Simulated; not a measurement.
## Forms of In₂GaAs₃: one energy to predict

Method: DFT PBE, scalar-relativistic, plane waves, PAW. All cells share a 420 eV cutoff and Γ-centred k meshes spaced about 0.3 Å⁻¹ or finer (0.25 for metals, 2π included). No spin polarisation.

All energies are static (0 K, no zero-point motion). Rows are sorted by volume; energies count from the lowest form computed. Coordination counts As atoms around Ga and In (those within 1.25 times the shortest such distance or 1.15 times the sum of covalent radii).

```tsv
row	form	source	atoms	coordination	V (Å³/atom)	gap on mesh (eV)	ΔE (meV/atom)
1	Cmc2_1	invented	12	In 4, Ga 4	27.5	0	4
2	Imm2	invented	6	In 4, Ga 4	27.5	0	0
3	I-4m2	invented	6	In 4, Ga 4	27.6	0	7
4	P6_3mc	invented	12	In 4, Ga 4	27.6	0	?
5	P3m1	invented	6	In 4, Ga 4	27.6	0	14
```

The cell of row 4:

```
CELL_PARAMETERS angstrom
4.26110 0.00000 0.00000
-2.13055 3.69022 0.00000
0.00000 0.00000 21.09357
ATOMIC_POSITIONS crystal
In 0.66667 0.33333 0.16428
In 0.33333 0.66667 0.33654
In 0.33333 0.66667 0.66428
In 0.66667 0.33333 0.83654
Ga 0.66667 0.33333 0.50035
Ga 0.33333 0.66667 0.00035
As 0.66667 0.33333 0.61888
As 0.66667 0.33333 0.29098
As 0.33333 0.66667 0.46397
As 0.33333 0.66667 0.11888
As 0.33333 0.66667 0.79098
As 0.66667 0.33333 0.96397
```

Q: Estimate the missing energy, and say where the row ranks.

A: 24 meV/atom, which puts it above row 5, the highest in the table. Counting As atoms around Ga and In, row 4 and the lowest form (row 2) both have In 4, Ga 4.

An observed structure of this formula, if there is one, may be missing.

The zero gap of Imm2, Cmc2_1, I-4m2, P3m1, P6_3mc may come from the functional, which often closes small gaps. Cells relaxed within their symmetry can be saddle points. Some structure types and database cells were kept out of the candidates from the start, so a known form may be missing.

Time and hardware: 10 of the runs behind this (PBE cell relaxation; inputs of 6 to 12 atoms) took 48 s to 13 min of wall time each (median 2.9 min), on one thread of Intel Xeon at 2.7 GHz. Launch command: `dft run input.yaml --threads 1 --pin off --max-ram 2560MiB --backend cpu --events-out ev --progress --plain --runs-dir out`. The hosts were shared, and the program was a development build.
